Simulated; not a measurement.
Level of theory: DFT PBE, scalar-relativistic, plane waves, PAW. Settings: cutoff 420 eV, Γ-centred meshes spaced at most about 0.3 Å⁻¹, and about 0.25 Å⁻¹ or finer for metals (2π included), Gaussian smearing. No spin polarisation.

Temperature and zero-point effects are left out.

Task: Order these relaxed structures of SnGe2 by energy, lowest first, with the energy over the lowest of them.
A.

```
Sn Ge
1.0
     4.93903    0.00000    0.00000
    -2.46952    4.27733    0.00000
     0.00000    0.00000    3.14590
Sn Ge
1 2
Cartesian
  0.0000 0.0000 0.0000
  0.0000 2.8516 1.5729
  2.4695 1.4258 1.5729
```

B.

```
Sn Ge
1.0
     0.00000    3.39481    3.39481
     3.39481    0.00000    3.39481
     3.39481    3.39481    0.00000
Sn Ge
1 2
Cartesian
  0.0000 0.0000 0.0000
  1.6974 1.6974 1.6974
  5.0922 5.0922 5.0922
```

C.

```
Sn Ge
1.0
     3.97519    0.00000    0.00000
    -1.98760    3.44262    0.00000
     0.00000    0.00000    5.07025
Sn Ge
1 2
Direct
  0.00000 0.00000 0.00000
  0.33333 0.66667 0.37976
  0.66667 0.33333 0.62024
```

Result: C (0 meV/atom), A (90 meV/atom), B (204 meV/atom). Forms: C P-3m1; A P6/mmm; B fluorite type, Fm-3m. Counting Ge atoms around Sn (those within 1.25 times the shortest such distance or 1.15 times the sum of covalent radii; the shortest distance is added where it is long for a bond): C has Sn 6; A has Sn 12 from 3.3 Å; B has Sn 8. All come from invented guesses. The lowest form computed isn't among them: it has Sn and Ge ordered on diamond sites, space group P-3m1 (No. 164), 28.0 Å³/atom and lies 118 meV/atom below the best shown. Even the lowest of the cells shown lies +0.16 eV/atom against the elements.

Cells relaxed within their symmetry can be saddle points. Some candidate types were left out of the draw beforehand, so a known form may be missing.
